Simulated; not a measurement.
# EuGe2 (AlB2 type): a single-point run

Wanted: a converged single-point run for EuGe2 (AlB2 type), and a check of what comes out. The structure is shown as the input types it.

Method: DFT PBE, scalar-relativistic, plane waves, PAW.

1 further run of the same task is left out (it didn't finish). Runs told in other sessions of the task aren't counted.

### Step 1. Starting point

It takes space group P6/mmm (No. 191, hexagonal). Conventional cell: a = 4.415 Å, b = 4.415 Å, c = 4.217 Å, α = 90.00°, β = 90.00°, γ = 120.00°. Eu (site symmetry 6/mmm) is surrounded by 12 Ge at 3.31 Å. Ge (site symmetry -6m2) has 3 Ge at 2.55 Å and 6 Eu at 3.31 Å in its first shell of neighbours.

Structure file:

```
CELL_PARAMETERS angstrom
4.41491 0.00000 0.00000
-2.20745 3.82342 0.00000
0.00000 0.00000 4.21705
ATOMIC_POSITIONS crystal
Eu 0.00000 0.00000 0.00000
Ge 0.33333 0.66667 0.50000
Ge 0.66667 0.33333 0.50000
```

### Step 2. The calculation

Contents of input.yaml:

```yaml
crystal:
  lattice:
    - [4.414905075727, -2.886739026265e-11, 0.0]
    - [-2.207452537839, 3.823419950891, 0.0]
    - [0.0, 0.0, 4.2170468042]
  atoms:
    - { symbol: Eu, position: [0.0, 0.0, 0.0], spin: 7.0 }
    - { symbol: Ge, position: [0.3333333333333, 0.6666666666667, 0.5] }
    - { symbol: Ge, position: [0.6666666666667, 0.3333333333333, 0.5] }
basis:
  ecutwfc: 420
  ecutrho_ratio: 1
kpoints:
  mp_grid: { grid: [10, 10, 8] }
hamiltonian:
  xc: pbe
scf:
  occupations: { method: gaussian, width: 0.05 }
  max_iter: 100
output:
  forces: true
  stress: true
magnetization:
  spin_polarized: true
```

On the command line:

```console
$ dft run input.yaml --threads 2 --pin off --max-ram 2662MiB --backend cpu --events-out ev --progress --plain --runs-dir out
```

**Question.** How will this run end, and is anything wrong with its input?

The run converged and reported no error, with warnings (cutoff below recommended). It gives a pressure of 37 GPa, which is large; a structure far from rest gives such values too, whatever the setting.

In the input, basis.ecutrho_ratio is 1. The density cutoff must be at least four times the energy cutoff of the waves.

To check: set basis.ecutrho_ratio to 4.

Of two timed runs behind this (inputs of 3 atoms), the shorter took 21 s of wall time and the longer 49 s, on 2 threads of Arm Neoverse V2. The hosts were shared, so the times are rough. The program was a development build.
